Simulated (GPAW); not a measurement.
The system is Sc2C.

```xyz
3
Lattice="0.0000 2.8209 2.8209 2.8209 0.0000 2.8209 2.8209 2.8209 0.0000" Properties=species:S:1:pos:R:3 pbc="T T T"
Sc    4.2314    4.2314    4.2314
Sc    1.4105    1.4105    1.4105
C     0.0000    0.0000    0.0000
```

The cell was built by a generator and needn't be a form met in nature.

| Item | Value |
| --- | --- |
| Program | GPAW 26.7.0 |
| Task | relaxation of cell and atoms |
| Functional | PBEsol |
| Dispersion | D4 |
| Potentials or basis | PAW data sets generated in the run's folder for this functional |
| Cutoff | 800 eV |
| Basis | pw |
| k mesh | 8 × 8 × 8 |
| Occupations | fermi-dirac, width 0.05 eV |
| Spin | no spin polarisation |

At the start: pressure -5.9 GPa; volume 14.97 Å³/atom.

How do energy, volume and symmetry change on relaxing?

Over 4 steps the energy falls by 13.6 meV/atom and the volume is 14.24 Å³/atom (-4.8 %); space group Fm-3m (No. 225, to 0.05 Å).

Step by step:
| step | energy change (eV) | largest force (eV/Å) | pressure (GPa) | volume (Å³) |
| --- | --- | --- | --- | --- |
| 1 | 0.0000 | 0.0000 | -5.93 | 44.90 |
| 2 | -0.0120 | 0.0000 | -5.06 | 44.54 |
| 3 | -0.0407 | 0.0000 | 0.27 | 42.64 |
| 4 | -0.0408 | 0.0000 | -0.01 | 42.73 |

Final structure:
```yaml
crystal:
  lattice:
    - [0.00000, 2.77475, 2.77475]
    - [2.77475, 0.00000, 2.77475]
    - [2.77475, 2.77475, 0.00000]
  atoms:
    - { symbol: Sc, position: [0.75000, 0.75000, 0.75000] }
    - { symbol: Sc, position: [0.25000, 0.25000, 0.25000] }
    - { symbol: C, position: [0.00000, 0.00000, 0.00000] }
```

Caveat: the real-space grid changes only in steps as the cell moves; pairwise dispersion overbinds metals, which lowers pressure and volume.

The PBEsol+D4 cell relaxation behind this (3 atoms in its input) took 3.8 min (wall time) on one thread of Arm Neoverse V2. The host was shared with other jobs.
